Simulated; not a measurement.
# AlRu (P4/mmm): convergence with smearing width

Aim: find how far smearing width must go before the results for AlRu settle, at PBE. This setting moves, with any that are tied to it; all else stays.

Everything below comes from runs of the program. Logs are shortened: lines on timing, memory, paths and dates and some standing lists are left out, and cuts for length are marked.

## (1) Starting point

The structure is tetragonal, space group P4/mmm (No. 123). Conventional cell: a = 2.851 Å, b = 2.851 Å, c = 3.866 Å, α = 90.00°, β = 90.00°, γ = 90.00°. Around Al (site symmetry 4/mmm) lie 8 Ru at 2.79 Å and 4 Al at 2.85 Å. Ru (site symmetry 4/mmm) is surrounded by 8 Al at 2.79 Å and 4 Ru at 2.85 Å.

The cell was built by a generator and needn't be a form met in nature.

## (2) With smearing width 0.3 eV

The input, input.yaml:

```yaml
crystal:
  lattice:
    - [2.85071093, 0.0, 0.0]
    - [0.0, 2.85071093, 0.0]
    - [0.0, 0.0, 3.86602858]
  atoms:
    - { symbol: Al, position: [0.5, 0.5, 0.5] }
    - { symbol: Ru, position: [0.0, 0.0, 0.0] }
hamiltonian:
  xc: pbe
  pseudopotentials: { kind: paw }
kpoints:
  mp_grid: { grid: [8, 8, 6] }
scf:
  occupations: { method: gaussian, width: 0.3 }
output:
  forces: true
  stress: true
  eigenvalues: true
```

Potentials or basis: built-in PAW.

On the command line:

```sh
$ dft run input.yaml --threads 2 --pin off --max-ram 5632MiB --backend cpu --events-out ev --progress --plain --runs-dir out
```

Log:

```text
Warning: RAYON_NUM_THREADS=2 ignored (pool sized by the plan → 2); use --threads N
Engine: dft, aarch64-unknown-linux-gnu
Pseudopotentials: kind: paw
Pseudopotential: Al, paw, valence charge 3, recommended cutoff 420 eV (normal), Al.paw
Pseudopotential: Ru, paw, valence charge 16, recommended cutoff 420 eV (normal), Ru.paw
Functional definition: PBE
  parameter kappa = 0.804
  parameter beta = 0.06672455060314922
  exchange = pbe_x(kappa = kappa, mu = beta*pi^2/3)
  correlation = pbe_c(beta = beta)
Crystal: 2 atoms, lattice volume = 31.417 Å³
Basis set: ecut = 420 eV, 625 PW (Γ), exchange–correlation on 40×40×54 points (8 copies of the dense FFT grid, shifted against one another)
Bands: 14, of which v1, the nominal top of the filled ones, is band 10 counted from 1 (9 counted from 0)
Symmetry: 16 space group operations
Space group: P4/mmm (ITA 123), of the structure as read, at distance tolerance 3.2e-5 Å
k-points: 60 of 384
Non-local potential: Al, projectors of the file, l = 0: 2, l = 1: 2, l = 2: 1
Non-local potential: Ru, projectors of the file, l = 0: 3, l = 1: 2, l = 2: 2, l = 3: 1
PAW form: soft (Blöchl's): semilocal exchange-correlation on the pseudo side does not see the compensation charge
PAW one-centre angular grid: Al, 110 points (default); XC on 64 Gauss nodes
PAW one-centre angular grid: Ru, 590 points (default); XC on 64 Gauss nodes
Initial density: superposition of atomic densities (neutral atoms: chi_scale 0, normalization atom), corrected by the library's trained network
Initial wavefunctions: pseudopotential atomic-orbital guess
Functional: x = pbe(κ = 0.804, μ = 0.2195149727645171), c = pbe(β = 0.06672455060314922)
SCF iter   1: F=—  HF=-6416.746336 eV  |F-HF|=—  |Δ(HF+E_count)|=         —  Δρ=3.92e-3  dr2=1.88e-3  ethr=1.77e-3  ⟨swp⟩=4.9  Hψ=3944  notcnv=0
preconditioner: auto → none  [metal: Δε(μ)=0.017 eV  Ē_g=7.564 eV  σ=0.300 eV  W_gap=0.03  n_scr=6 (ndim 8)  ℏωp=22.0 eV  f_vac=0.000  D(μ)=2.59/eV (n_scr^D=28)  sad-step TF]
SCF iter   2: F=—  HF=-6416.746579 eV  |F-HF|=—  |Δ(HF+E_count)|=   2.43e-4  Δρ=1.86e-3  dr2=6.15e-4  ethr=9.91e-6  ⟨swp⟩=2.2  Hψ=1791  notcnv=0
SCF iter   3: F=—  HF=-6416.746623 eV  |F-HF|=—  |Δ(HF+E_count)|=   4.42e-5  Δρ=2.95e-4  dr2=1.15e-5  ethr=3.24e-6  ⟨swp⟩=1.9  Hψ=1288  notcnv=0
SCF iter   4: F=—  HF=-6416.746709 eV  |F-HF|=—  |Δ(HF+E_count)|=   8.59e-5  Δρ=4.58e-5  dr2=5.25e-7  ethr=6.07e-8  ⟨swp⟩=2.5  Hψ=1319  notcnv=0
iter 5 did not close the SCF: its close was put off for the readings that it lacked (scf_convergence_deferred on its scf_iter line)
SCF iter   5: F=-6416.746709 eV  HF=-6416.746709 eV  |F-HF|=9.71e-10  |Δ(HF+E_count)|=   5.80e-8  Δρ=9.83e-6  dr2=1.04e-8  ethr=2.76e-9  ⟨swp⟩=2.7  Hψ=1355  notcnv=0
SCF iter   6: F=-6416.746709 eV  HF=-6416.746709 eV  |F-HF|=4.29e-10  |Δ(HF+E_count)|=   3.16e-9  Δρ=1.83e-6  dr2=7.16e-10  ethr=5.46e-11  ⟨swp⟩=2.0  Hψ=2660  notcnv=0
SCF 1 converged in 6 iterations: F = -6416.746709 eV  dr2 = 7.16e-10
SCF converged after 6 iterations
Free energy (F): -6416.746709 eV
Harris-Foulkes:  -6416.746709 eV  (|F-HF|=4.29e-10)
Internal energy: -6416.630155 eV  (E = F + TS)
E sigma→0 (E₀):  -6416.688432 eV
Entropy (-TS):   -0.116554 eV (-58.277 meV/atom)
Fermi energy:    13.554039 eV
--- Per-component energies (eV) ---
  E_band       = -168.228409
  E_kinetic    = 535.828035
  E_local      = -2022.626605  (includes V_loc(G=0)·N_el)
  E_nonlocal   = 354.323492
  E_hartree    = 728.516395
  E_xc         = -229.003317
  E_vxc        = -266.439172  (∫ρ·V_xc dr)
  E_paw        = -3928.688289  (= ΣΔE_a)
  E_vpaw       = -226.346904  (= ΣTr[D̂ρ^β])
  E_aug_tail   = -0.000179  (compensation charges beyond the density's cutoff)
  E_ewald      = -1854.979687
  E_smearing   = -0.116554  (= −TS)
  E_closure    = -0.000000  (closes the sum)
  Σ components = -6416.746709   (vs F -6416.746709, Δ=0.00e0)
--- Forces (eV/Å), atoms counted from 1 ---
  atom   1  Al     0.00000000    -0.00000000    -0.00000000
  atom   2  Ru    -0.00000000     0.00000000     0.00000000
  max |Σ_I F_I| component: 1.63e-30 eV/Å
--- Stress (GPa, compression-positive) ---
      -12.734447      -0.000000      -0.000000
       -0.000000     -12.734447      -0.000000
       -0.000000      -0.000000     -24.751903
  P = ⅓ Tr σ = -16.7403 GPa (-167.403 kbar)
--- Band table (eV; the first three rows and the last of 60) ---
  k-point 0: bands = ["-58.4795", "-28.4490", "-28.3446", "-28.3446", "4.3557", "10.1245", "10.3041", "13.4357", "13.4357", "14.0824", "14.4300", "20.2525", "21.5744", "21.5744"]
  k-point 1: bands = ["-58.4794", "-28.4521", "-28.3444", "-28.3444", "4.6609", "9.8401", "10.3416", "13.3327", "13.3327", "13.3902", "14.4356", "21.4639", "22.0582", "22.0582"]
  k-point 2: bands = ["-58.4792", "-28.4583", "-28.3442", "-28.3442", "5.5095", "8.8162", "10.4189", "12.6788", "13.1417", "13.1417", "14.4468", "21.6790", "23.2892", "23.3506"]
  k-point 59: bands = ["-58.4239", "-28.6197", "-28.6197", "-28.3935", "9.3064", "9.7830", "9.7830", "13.7299", "15.3834", "15.6297", "16.5531", "17.7414", "17.7414", "18.6014"]
```

Run time: 0.62 s. Hardware: 2 threads of Arm Neoverse V2, shared host; peak memory 0.28 GiB.

What came out:

```
Free energy            : -6416.7467 eV
Pressure               : -16.7 GPa
Band gap on the k mesh : none (metal or under the smearing width)
```

## (3) With smearing width 0.2 eV

Changes to input.yaml since step 2:

```diff
@@ -14,3 +14,3 @@
 scf:
-  occupations: { method: gaussian, width: 0.3 }
+  occupations: { method: gaussian, width: 0.2 }
 output:
```

Potentials or basis: built-in PAW.

On the command line:

```sh
$ dft run input.yaml --threads 2 --pin off --max-ram 5632MiB --backend cpu --events-out ev --progress --plain --runs-dir out
```

Run time: 1.1 s. Hardware: 2 threads of Arm Neoverse V2, shared host; peak memory 0.28 GiB.

What came out:

```yaml
Free_energy: -6416.7137 eV
Pressure: -17.0 GPa
Band_gap_on_the_k_mesh: none (metal or under the smearing width)
```

## (4) With smearing width 0.15 eV

Changes to input.yaml since step 3:

```diff
@@ -14,3 +14,3 @@
 scf:
-  occupations: { method: gaussian, width: 0.2 }
+  occupations: { method: gaussian, width: 0.15 }
 output:
```

On the command line:

```sh
$ dft run input.yaml --threads 2 --pin off --max-ram 5632MiB --backend cpu --events-out ev --progress --plain --runs-dir out
```

Run time: 0.63 s. Hardware: 2 threads of Arm Neoverse V2, shared host; peak memory 0.28 GiB.

What came out:

* Free energy: -6416.7019 eV
* Pressure: -17.0 GPa
* Band gap on the k mesh: none (metal or under the smearing width)

## (5) With smearing width 0.1 eV

Changes to input.yaml since step 4:

```diff
@@ -14,3 +14,3 @@
 scf:
-  occupations: { method: gaussian, width: 0.15 }
+  occupations: { method: gaussian, width: 0.1 }
 output:
```

On the command line:

```sh
$ dft run input.yaml --threads 2 --pin off --max-ram 5632MiB --backend cpu --events-out ev --progress --plain --runs-dir out
```

Run time: 0.63 s. Hardware: 2 threads of Arm Neoverse V2, shared host; peak memory 0.28 GiB.

What came out:

| Property | Result |
| --- | --- |
| Free energy | -6416.6933 eV |
| Pressure | -17.1 GPa |
| Band gap on the k mesh | none (metal or under the smearing width) |

## (6) With smearing width 0.05 eV

Changes to input.yaml since step 5:

```diff
@@ -14,3 +14,3 @@
 scf:
-  occupations: { method: gaussian, width: 0.1 }
+  occupations: { method: gaussian, width: 0.05 }
 output:
```

Potentials or basis: built-in PAW.

On the command line:

```sh
$ dft run input.yaml --threads 2 --pin off --max-ram 5632MiB --backend cpu --events-out ev --progress --plain --runs-dir out
```

It took 0.62 s on 2 threads of Arm Neoverse V2, shared host; peak memory 0.28 GiB.

The run converged. Its results:

```
Free energy            : -6416.6872 eV
Pressure               : -17.1 GPa
Band gap on the k mesh : none (metal or under the smearing width)
```

## (7) With smearing width 0.025 eV

Changes to input.yaml since step 6:

```diff
@@ -14,3 +14,3 @@
 scf:
-  occupations: { method: gaussian, width: 0.05 }
+  occupations: { method: gaussian, width: 0.025 }
 output:
```

On the command line:

```sh
$ dft run input.yaml --threads 2 --pin off --max-ram 5632MiB --backend cpu --events-out ev --progress --plain --runs-dir out
```

It took 0.62 s on 2 threads of Arm Neoverse V2, shared host; peak memory 0.28 GiB.

The run converged. Its results:

- Free energy: -6416.6853 eV
- Pressure: -17.1 GPa
- Band gap on the k mesh: none (metal or under the smearing width)

## (8) With smearing width 0.01 eV

Changes to input.yaml since step 7:

```diff
@@ -14,3 +14,3 @@
 scf:
-  occupations: { method: gaussian, width: 0.025 }
+  occupations: { method: gaussian, width: 0.01 }
 output:
```

On the command line:

```sh
$ dft run input.yaml --threads 2 --pin off --max-ram 5632MiB --backend cpu --events-out ev --progress --plain --runs-dir out
```

It took 0.61 s on 2 threads of Arm Neoverse V2, shared host; peak memory 0.28 GiB.

The run converged. Its results:

| Quantity | Value |
| --- | --- |
| Free energy | -6416.6847 eV |
| Pressure | -17.1 GPa |
| Band gap on the k mesh | none (metal or under the smearing width) |

## (9) With smearing width 0.005 eV

Changes to input.yaml since step 8:

```diff
@@ -14,3 +14,3 @@
 scf:
-  occupations: { method: gaussian, width: 0.01 }
+  occupations: { method: gaussian, width: 0.005 }
 output:
```

Potentials or basis: built-in PAW.

On the command line:

```sh
$ dft run input.yaml --threads 2 --pin off --max-ram 5632MiB --backend cpu --events-out ev --progress --plain --runs-dir out
```

Wall time 0.65 s (2 threads of Arm Neoverse V2, shared host); peak memory 0.28 GiB.

The run converged. Its results:

```
Free energy            : -6416.6846 eV
Pressure               : -17.1 GPa
Band gap on the k mesh : none (metal or under the smearing width)
```

## (10) Summary

| smearing width | energy less the tightest run, at zero smearing (meV/atom) | pressure (GPa) | SCF cycles | CPU time (s) | peak memory (GiB) |
| --- | --- | --- | --- | --- | --- |
| 0.3 eV | -1.90 | -16.74 | 6 | 1.1 | 0.28 |
| 0.2 eV | -1.14 | -16.96 | 6 | 1.6 | 0.28 |
| 0.15 eV | -1.02 | -17.04 | 6 | 1.1 | 0.28 |
| 0.1 eV | -0.67 | -17.09 | 6 | 1.1 | 0.28 |
| 0.05 eV | -0.08 | -17.11 | 6 | 1.1 | 0.28 |
| 0.025 eV | 0.01 | -17.12 | 6 | 1.1 | 0.28 |
| 0.01 eV | 0.01 | -17.12 | 6 | 1.1 | 0.28 |
| 0.005 eV | 0.00 | -17.11 | 7 | 1.2 | 0.28 |

Against the tightest run, the energy stays within 1 meV/atom from 0.1 eV on; the pressure stays within 0.1 GPa from 0.15 eV on. Narrower smearing needs a denser k mesh, so at a fixed mesh the narrowest width isn't the most accurate. The tightest run that finished is the yardstick and may itself not be fully converged.

Caveats: so large a pressure means that the cell lies far from this level's equilibrium, or that cutoff or potentials fall short.
